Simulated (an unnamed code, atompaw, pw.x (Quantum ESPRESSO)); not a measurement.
**From atom to crystal: PAW (atompaw) potential for titanium**

Ti, PAW, made with atompaw 4.2.0.5 (LDA (PW92), scalar-relativistic). Core [Ar], reference 3d2 4s1 4p1. Waves: 4s (bound): rc 3.00 bohr; 4s channel at 0.05 Ry: rc 3.00 bohr; 4p (bound): rc 3.00 bohr; 4p channel at 0.2 Ry: rc 3.00 bohr; 3d (bound): rc 3.00 bohr; 3d channel at 0.55 Ry: rc 2.55 bohr; 4f channel at 0.45 Ry: rc 3.00 bohr; 4f channel at 1.35 Ry: rc 3.00 bohr. Local part: bessel scheme, radius 2.95 bohr. Core correction: smooth core density matched at 1.70 bohr. Augmentation charge: besselshape compensation charge, radius 2.20 bohr; PAW radius 3.00 bohr; waves and projectors: custom polynom2 7 10 vanderbiltortho.

Atomic tests: cutoffs needed: 10 Ry and 25 Ry (the cutoffs (Ry, on a coarse ladder) from which the occupation-weighted sum of valence levels, in a spherical-Bessel basis at the reference potential, stays within 10 and 1 mRy of its value at 400 Ry); ghost test: no extra level below or beside the all-electron valence levels (s, p, d, f tested) (spherical-Bessel basis up to 400 Ry, 20 bohr box); lowest eigenvalue of the overlap operator: 0.84 (s channel).

Crystal test: fcc Ti in pw.x 7.5, no spin, 14³ k-points, Fermi–Dirac smearing 0.01 Ry, cutoffs 40/400 Ry. The reference is all-electron LAPW (unnamed code) with the same functional, mesh and smearing; V0 and B0 come from Birch–Murnaghan fits to the pressures at five volumes. Errors are pseudo minus all-electron; Δ is the rms difference of the E(V) curves that follow from these fits, minima aligned, over ±6 % about the mean V0. Mesh and smearing are coarse, so the numbers serve the comparison and aren't converged zero-temperature values; the lattice is a test structure that the element need not adopt.

```tsv
V (Å³/atom)	P all-electron (GPa)	P pseudo (GPa)
15.284	6.79	12.20
15.686	3.24	7.97
16.088	0.06	4.22
16.490	-2.79	0.97
16.892	-5.35	-1.93
```

All-electron: a0 = 4.008 Å (V0 = 16.10 Å³/atom), B0 = 120.2 GPa.

Pseudopotential: mean pressure error (GPa): +4.30; a0 (Å): 4.051; a0 error (%): +1.07; B0 error (%): +1.4; Δ (meV/atom): 14.1. The largest radius (3.00 bohr) exceeds half the bond length (2.68 bohr), so the spheres overlap, which is one possible source of error among others. This is a poor potential for the solid.

At the middle volume, how do free energy and pressure move when the wave cutoff is lowered (ecutrho held at 400 Ry)?

```csv
cutoff (Ry),shift of F (meV/atom),shift of P (GPa)
18,+39.8,-0.75
24,+10.9,+0.15
32,+3.4,-0.26
```

The 8 pw.x runs together took about 1.9 min on one core of a shared server CPU.
